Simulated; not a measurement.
## CdO (wurtzite): gap against strain (isotropic on every length)

CdO built on the wurtzite prototype, relaxed with r2SCAN, then strained (isotropic on every length; changes of length per length, axes as in the cell below) with the atoms relaxed again within the symmetry that is left. It is hexagonal, P6_3mc (No. 186); a = 3.650 Å, c = 5.635 Å in the conventional setting, 16.25 Å³ an atom. Cd has 4 O at 2.19–2.22 Å; O has 4 Cd at 2.19–2.22 Å. All values are calculated for a non-magnetic cell, which may be hypothetical.

```
Cd O
1.0
     3.65007    0.00000    0.00000
    -1.82503    3.16105    0.00000
     0.00000    0.00000    5.63499
Cd O
2 2
Direct
  0.33333 0.66667 0.99052
  0.66667 0.33333 0.49052
  0.33333 0.66667 0.38448
  0.66667 0.33333 0.88448
```

Gaps are the least over each mesh (HSE06 6×6×4 when unstrained) and the special points, which keep their unstrained names.

```csv
strain (%),"gap, HSE06 (eV)","edges, HSE06"
-2.5,1.116,Γ
0.0,1.115,Γ
+2.5,1.083,Γ
+3.0,1.073,Γ
+5.8,1.002,Γ
```

Between zero and the nearest strains the slope of the HSE06 gap against strain is 0.000 eV per percent for negative and -0.013 for positive strain.

The runs are scalar-relativistic, without spin-orbit coupling.

The meshes of the hybrids are coarse, so their gaps aren't converged to the digits shown.

Run times: 5 timed runs behind this (HSE06 single point; inputs of 4 atoms) took 46 s to 4.3 min of wall time each (median 1.8 min), on 2 to 4 threads of Arm Neoverse N1 (where recorded). Launch command of the longest: `dft run input.yaml --threads 2 --pin off --max-ram 2211MiB --backend cpu --events-out ev --progress --plain --runs-dir out`. Some hosts were shared with other jobs. The program was a development build.
